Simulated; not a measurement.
A sheet of NbTe2 under strain

A free-standing layer, 3 atoms in a cell of 3.594 × 3.594 Å at 120° (1T type), 3.75 Å between its outer nuclei, built from a prototype, its stability not tested in these runs. The program: PBE+D3(BJ), PAW, 420 eV, 15×15×1 mesh. It is strained by x per cent equally along both axes, atoms relaxed; y is the tensile stress along x per length. The small cell can't ripple, as a free sheet would under compression.

| x (%) | y (N/m) | vacuum level over E_F (eV) |
| --- | --- | --- |
| -4.0 | ? | ? |
| -2.0 | -1.77 | 4.53 |
| 0.0 | 0.01 | 4.57 |
| 2.0 | 1.36 | 4.59 |
| 4.0 | 2.49 | 4.60 |
| 7.0 | 3.88 | 4.64 |

**Question.** Fit y = c1 x + c2 x² to the other rows, give the stiffness, and predict the missing row.

**Answer.** Least squares on the rows shown. y = 0.7740 x − 0.03225 x². The stiffness C11 + C12 is 100 c1 = 77 N/m, and the parabola would peak at x = 12 %, far outside the rows, so that is no strength. At x = -4.0 the fit asked for gives -3.61 N/m. The run gave -3.79 N/m, so the fit is 0.18 N/m too high, 2.3 % of the span of the series, against an rms of 0.07 N/m on the fitted rows. The row lies outside the fitted range. With a term in x³ added, a fit to the same known rows predicts -4.04 N/m, which misses by about as much or more on the other side: the known rows don't fix the higher terms.

In the withheld run the vacuum level lies 4.45 eV over E_F.

Wall time of the runs with 3 atoms in the input, where recorded: PBE+D3(BJ) relaxation (5 runs), 59 to 80 s each; PBE+D3(BJ) cell relaxation, 86 s. They ran on one thread (processor not recorded). The times give a sense of scale, and aren't a controlled comparison. The program was a development build.
